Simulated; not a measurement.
An input:

```yaml
crystal:
  lattice:
    - [2.6810433119, 0.0, 0.0]
    - [-1.340521656, 2.3218516168, 0.0]
    - [0.0, 0.0, 4.3477620919]
  atoms:
    - { symbol: Ir, position: [0.3333333333, 0.6666666667, 0.25] }
    - { symbol: Ir, position: [0.6666666667, 0.3333333333, 0.75] }
hamiltonian:
  xc: revpbe
  pseudopotentials:
    kind: paw
    paw:
      Ir: "pseudopotentials/Ir.paw"
basis:
  ecutwfc: 420
  fft_grid_basis: typed
kpoints:
  mp_grid: { grid: [15, 15, 8], shift: [0, 0, 0] }
magnetization:
  spin_polarized: false
scf:
  occupations: { method: fermi_dirac, width: 0.1 }
  lower_state_search: "off"
output:
  stress: true
  write_density: true
  write_potential: true
  elf: true
  volumetric_format: npy
```

and its output:

```
Engine: dft, x86_64-unknown-linux-gnu
Pseudopotentials: kind: paw
Pseudopotential: Ir, paw, valence charge 17, recommended cutoff 420 eV (normal) 
Functional definition: revPBE
  parameter kappa = 1.245
  parameter beta = 0.06672455060314922
  exchange = pbe_x(kappa = kappa, mu = beta*pi^2/3)
  correlation = pbe_c(beta = beta)
Crystal: 2 atoms, lattice volume = 27.065 Å³
Basis set: ecut = 420 eV, 549 PW (Γ)
Bands: 21, of which v1, the nominal top of the filled ones, is band 17 counted from 1 (16 counted from 0)
Symmetry: 24 space group operations
Space group: P63/mmc (ITA 194), of the structure as read, at distance tolerance 3.0e-5 Å
k-points: 135 of 1800
Non-local potential: Ir, projectors of the file, l = 0: 3, l = 1: 2, l = 2: 2, l = 3: 1
PAW form: soft (Blöchl's): semilocal exchange-correlation on the pseudo side does not see the compensation charge
PAW frozen core: Ir, regenerated for the run's functional, and the local potential with it (the file was generated under x = pbe(κ = 0.804, μ = 0.2195149727645171), c = pbe(β = 0.06672455060314922))
PAW one-centre angular grid: Ir, 590 points (default); XC on 64 Gauss nodes
Initial density: superposition of atomic densities (neutral atoms: chi_scale 0, normalization atom), corrected by the library's trained network
Initial wavefunctions: pseudopotential atomic-orbital guess
Functional: x = revpbe(κ = 1.245, μ = 0.2195149727645171), c = pbe(β = 0.06672455060314922)
SCF iter   1: F=—  HF=-23889.421012 eV  |F-HF|=—  |Δ(HF+E_count)|=         —  Δρ=8.55e-3  dr2=4.64e-3  ethr=1.77e-3  ⟨swp⟩=4.8  Hψ=11246  notcnv=0
SCF iter   2: F=—  HF=-23889.425253 eV  |F-HF|=—  |Δ(HF+E_count)|=   4.24e-3  Δρ=5.05e-3  dr2=1.72e-3  ethr=1.37e-5  ⟨swp⟩=1.9  Hψ=4673  notcnv=0
SCF iter   3: F=—  HF=-23889.427215 eV  |F-HF|=—  |Δ(HF+E_count)|=   1.96e-3  Δρ=2.65e-4  dr2=5.60e-6  ethr=5.06e-6  ⟨swp⟩=2.0  Hψ=4013  notcnv=0
SCF iter   4: F=—  HF=-23889.427220 eV  |F-HF|=—  |Δ(HF+E_count)|=   4.34e-6  Δρ=3.51e-5  dr2=1.55e-7  ethr=1.65e-8  ⟨swp⟩=2.1  Hψ=4207  notcnv=0
iter 5 did not close the SCF: its close was put off for the readings that it lacked (scf_convergence_deferred on its scf_iter line)
SCF iter   5: F=-23889.427220 eV  HF=-23889.427220 eV  |F-HF|=1.25e-9  |Δ(HF+E_count)|=   4.24e-8  Δρ=6.86e-6  dr2=3.90e-9  ethr=4.57e-10  ⟨swp⟩=2.4  Hψ=4295  notcnv=0
SCF iter   6: F=-23889.427220 eV  HF=-23889.427220 eV  |F-HF|=1.46e-11  |Δ(HF+E_count)|=  8.08e-10  Δρ=7.89e-7  dr2=7.14e-11  ethr=1.15e-11  ⟨swp⟩=4.2  Hψ=15059  notcnv=0
SCF 1 converged in 6 iterations: F = -23889.427220 eV  dr2 = 7.14e-11
SCF converged after 6 iterations
Free energy (F): -23889.427220 eV
Harris-Foulkes:  -23889.427220 eV  (|F-HF|=1.46e-11)
Internal energy: -23889.357342 eV  (E = F + TS)
E sigma→0 (E₀):  -23889.392281 eV
Entropy (-TS):   -0.069878 eV (-34.939 meV/atom)
Fermi energy:    27.491809 eV
--- Per-component energies (eV) ---
  E_band       = -119.257052
  E_kinetic    = 1252.092652
  E_local      = -2025.461900  (includes V_loc(G=0)·N_el)
  E_nonlocal   = 144.463164
  E_hartree    = 787.961805
  E_xc         = -538.486114
  E_vxc        = -603.109753  (∫ρ·V_xc dr)
  E_paw        = -18466.252595  (= ΣΔE_a)
  E_vpaw       = -463.164720  (= ΣTr[D̂ρ^β])
  E_aug_tail   = 0.000122  (compensation charges beyond the density's cutoff)
  E_ewald      = -5043.628086
  E_core_change = -0.046389  (= ΣΔE_core)
  E_smearing   = -0.069878  (= −TS)
  E_closure    = 0.000000  (closes the sum)
  Σ components = -23889.427220   (vs F -23889.427220, Δ=0.00e0)
--- Stress (GPa, compression-positive) ---
       33.756144       0.000000      -0.000000
        0.000000      33.756144       0.000000
       -0.000000       0.000000      34.255554
  P = ⅓ Tr σ = 33.9226 GPa (339.226 kbar)
--- Band table (eV; the first three rows and the last of 135) ---
  k-point 0: bands = ["-65.6254", "-65.5410", "-23.0215", "-22.2076", "-22.2076", "-22.0800", "-22.0731", "-22.0731", "15.7606", "18.7919", "23.2432", "23.3410", "23.3410", "24.0544", "24.0544", "24.9193", "24.9193", "26.5334", "27.7790", "27.7790", "35.0222"]
  k-point 1: bands = ["-65.6222", "-65.5442", "-22.9873", "-22.2026", "-22.2026", "-22.1175", "-22.0782", "-22.0782", "15.9467", "18.8102", "23.1541", "23.2580", "23.2580", "23.9552", "23.9552", "25.1520", "25.1520", "25.8815", "27.7774", "27.7774", "35.9234"]
  k-point 2: bands = ["-65.6131", "-65.5534", "-22.8891", "-22.2237", "-22.1881", "-22.1881", "-22.0929", "-22.0929", "16.4781", "18.8141", "22.9313", "23.1359", "23.1359", "23.7119", "23.7119", "24.5422", "25.7008", "25.7008", "27.7077", "27.7077", "38.0291"]
  k-point 134: bands = ["-65.5240", "-65.5240", "-22.8211", "-22.8211", "-22.6233", "-22.6233", "-22.2510", "-22.2510", "20.7185", "20.7185", "21.6116", "21.6116", "23.0366", "23.0366", "24.8740", "24.8740", "27.8165", "27.8165", "34.9569", "34.9569", "35.7586"]
```

Cost: the revPBE equation of state behind this (2 atoms in its input) took 1.1 s (wall time) on 2 threads of AMD EPYC 9R45 (Zen 5). The host was shared with other jobs. The program was a development build.
